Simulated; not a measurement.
Theory: DFT PBE, scalar-relativistic, plane waves, PAW. All cells share a 420 eV cutoff and Γ-centred k meshes spaced at most about 0.3 Å⁻¹ (about 0.25 or finer for metals, 2π included). No spin polarisation.

All energies are static (0 K, no zero-point motion).

Question: Which of these relaxed structures of HfCl4F is the lowest in energy?
1.

Space group P4/mmm (No. 123). a = 4.245 Å, b = 4.245 Å, c = 7.551 Å, α = 90.00°, β = 90.00°, γ = 90.00°
```csv
atom,site,symmetry,x,y,z
Hf,1d,4/mmm,0.5000,0.5000,0.5000
Cl,2g,4mm,0.0000,0.0000,0.6802
Cl,2h,4mm,0.5000,0.5000,0.1966
F,1a,4/mmm,0.0000,0.0000,0.0000
```

2.

Space group P-6m2 (No. 187). a = 3.315 Å, b = 3.315 Å, c = 13.154 Å, α = 90.00°, β = 90.00°, γ = 120.00°
| atom | site | symmetry | x | y | z |
| --- | --- | --- | --- | --- | --- |
| Hf | 1b | -6m2 | 0.0000 | 0.0000 | 0.5000 |
| Cl | 2i | 3m. | 0.6667 | 0.3333 | 0.1387 |
| Cl | 2h | 3m. | 0.3333 | 0.6667 | 0.3698 |
| F | 1a | -6m2 | 0.0000 | 0.0000 | 0.0000 |

Answer: 1. The other, cell 2, lies 160 meV/atom higher. Counting Cl or F atoms around Hf (for each partner element, those within 1.25 times its shortest distance or 1.15 times the sum of covalent radii, where it is the nearest in units of that sum or under 1.3): cell 1 has Hf 2; cell 2 has Hf 6. Both come from invented guesses. The lowest form computed isn't among them: it has space group P4/mmm (No. 123), 22.4 Å³/atom and lies 0.54 eV/atom below the best shown.

Weakly bound directions are ill-defined at this level, which has no dispersion term (P-6m2), and this can change margins and order among such cells. These runs have no spin–orbit coupling, which can matter for Hf. In P4/mmm, P-6m2 an odd number of electrons in the primitive cell allows no gap without spin; a larger cell or a magnetic state could open one. A magnetic state wasn't ruled out in cells without spin, among them P4/mmm, P-6m2. Cells relaxed within their symmetry can be saddle points. Some candidate types were left out of the draw beforehand, so a known form may be missing.
